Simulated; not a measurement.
# Structure optimisation: magnesium, omega (AlB2-type)

Theory: DFT, RPBE, plane waves (420 eV) with PAW, scalar-relativistic. The PAW files were generated under PBE, with cores re-solved for the functional.

k-point mesh 7×7×10, Fermi-Dirac smearing 0.1 eV, no spin polarisation. Cell and atoms relax.

Starting structure:

```yaml
crystal:
  lattice:
    - [5.0827995274, 0.0, 0.0]
    - [-2.5413997637, 4.401833513, 0.0]
    - [0.0, 0.0, 3.1157561103]
  atoms:
    - { symbol: Mg, position: [0.0, 0.0, 0.0] }
    - { symbol: Mg, position: [0.3333333333, 0.6666666667, 0.5] }
    - { symbol: Mg, position: [0.6666666667, 0.3333333333, 0.5] }
hamiltonian:
  xc: rpbe
  pseudopotentials:
    kind: paw
    paw:
      Mg: "pseudopotentials/Mg.paw"
basis:
  ecutwfc: 420
  fft_grid_basis: typed
kpoints:
  mp_grid: { grid: [7, 7, 10], shift: [0, 0, 0] }
magnetization:
  spin_polarized: false
scf:
  occupations: { method: fermi_dirac, width: 0.1 }
relax:
  max_steps: 60
  f_tol: 0.01
  cell: {}
output:
  write_density: true
  write_potential: true
  elf: true
  volumetric_format: npy
```

The pressure at the start is 1.2 GPa. By how much does the volume change?

From 23.24 to 24.06 Å³ per atom, 3.6 %. The final cell has a = 5.160 Å, c = 3.130 Å (c/a = 0.607).

How much energy does the relaxation gain?

3.6 meV per atom.

Run time: the RPBE relaxation behind this (3 atoms in its input) took 5 s on 2 threads of Arm Neoverse V2. Launch command: `dft run input.yaml --threads 2 --pin off --max-ram 5120MiB --backend cpu --events-out ev --progress --plain --runs-dir out`. The host was shared with other jobs. The program was a development build.
